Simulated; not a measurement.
# Calculated electric field gradients for SnS₂ at a changed volume

The cell is a COD entry, relaxed with PBE at fixed cell and then changed (volume scaled by 0.98, ions relaxed).

```xyz
3
Lattice="3.5808 0.0000 0.0000 -1.7904 3.1011 0.0000 0.0000 0.0000 5.4234" Properties=species:S:1:pos:R:3 pbc="T T T"
Sn    0.0000    0.0000    0.0000
S     1.7904    1.0337    3.9376
S     0.0000    2.0674    1.4857
```

Atom numbers follow the list; atoms alike are taken as one site, whose name carries the number of the first.

Level of theory: DFT, PBE, plane waves and PAW, scalar-relativistic, 420 eV cutoff, Γ-centred 14×14×8 k-points, Fermi–Dirac smearing 0.02 eV.

Conventions: |V_zz| ≥ |V_yy| ≥ |V_xx|, η = (V_xx − V_yy)/V_zz, C_Q = eQV_zz/h.

³³S: I = 3/2, Q = -69.40 mb. Quadrupole moments are those of Pyykkö's year-2017 table.

```tsv
site	atoms (order as listed)	first shell	V_zz (10²¹ V/m²)	η	C_Q (MHz)
Sn	1	6 S at 2.55 Å	0.64	0.00	–
S	2, 3	3 Sn at 2.55 Å	-2.96	0.00	4.96
```

An axis of threefold or higher order runs through Sn and S, so V_zz lies along it and η is zero.

Sn has no stable isotope with a ground-state quadrupole moment in the table, so no C_Q is given.

Without spin–orbit coupling (the program notes it for Sn) the gradients can shift by some per cent, and by up to a factor of two, as the program warns. At this changed cell the PBE pressure is 9 GPa.

Time and hardware: the run behind this (3 atoms in its input) took 16 s on one thread of Intel Xeon 6975P-C (Granite Rapids), with a peak memory of 0.56 GiB. Launch command: `dft run input.yaml --threads 1 --pin off --max-ram 3072MiB --backend cpu --events-out ev --progress --plain --runs-dir out`. The host was shared, and the program was a development build.
